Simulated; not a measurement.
Method: r2SCAN, no spin polarisation; PAW, plane waves to 500 eV, 4×4×4 Γ-centred mesh, gaussian occupations (width 0.02 eV), atoms fixed.

Computed maps in the lattice plane spanned by a (left to right, 7.19 Å, 22 points from zero) and b (bottom to top, 7.19 Å, 22 points from zero), 120° apart, at height 0.250 along c. The fields are smooth PAW ones with compensation charges, not the true ones near nuclei.

Valence density. Digits on a logarithmic scale: 0 up to 0.03 e/Å³, each further digit a factor of 1.6, 9 from 1.3 e/Å³ up:
```
0135799998753101122210
1246899987542123444321
1246788876543345665432
1245667776544567877532
1134556776655689997531
0123456777667899997531
0013467667778999997420
0124567677778999985310
2345677766679999864201
4556776655578988642113
6777765444567776421235
8888754323455543212357
9998653112333321013579
9998642001122100024789
9997531000111000136899
9976410012222100246899
9764211234443211246899
7542113456664321245777
4321235788875321234555
2112357999875310123333
0013579999975310011221
0024799999864200011110
```

Question: The cell is BI3. Which atoms lie within 0.2 Å of this plane, and where (fractions of a and b)?

Answer: I at (0.33, 0.00), I at (0.00, 0.33), I at (0.67, 0.67), B at (0.33, 0.67). The whole cell:
```
CELL_PARAMETERS angstrom
7.18618 0.00000 0.00000
-3.59309 6.22341 0.00000
0.00000 0.00000 7.69995
ATOMIC_POSITIONS crystal
I 0.33330 0.00000 0.25000
I 0.33330 0.33330 0.75000
I 0.00000 0.33330 0.25000
I 0.66670 0.00000 0.75000
I 0.66670 0.66670 0.25000
I 0.00000 0.66670 0.75000
B 0.33330 0.66670 0.25000
B 0.66660 0.33330 0.75000
```

Origin: a known structure type with other elements, at an estimated volume, so it need not be a known compound. Caveats: atoms or cell far from equilibrium.

Cost: the run behind this (8 atoms in its input) took 93 s of wall time on one thread (processor not recorded). The program was a development build.
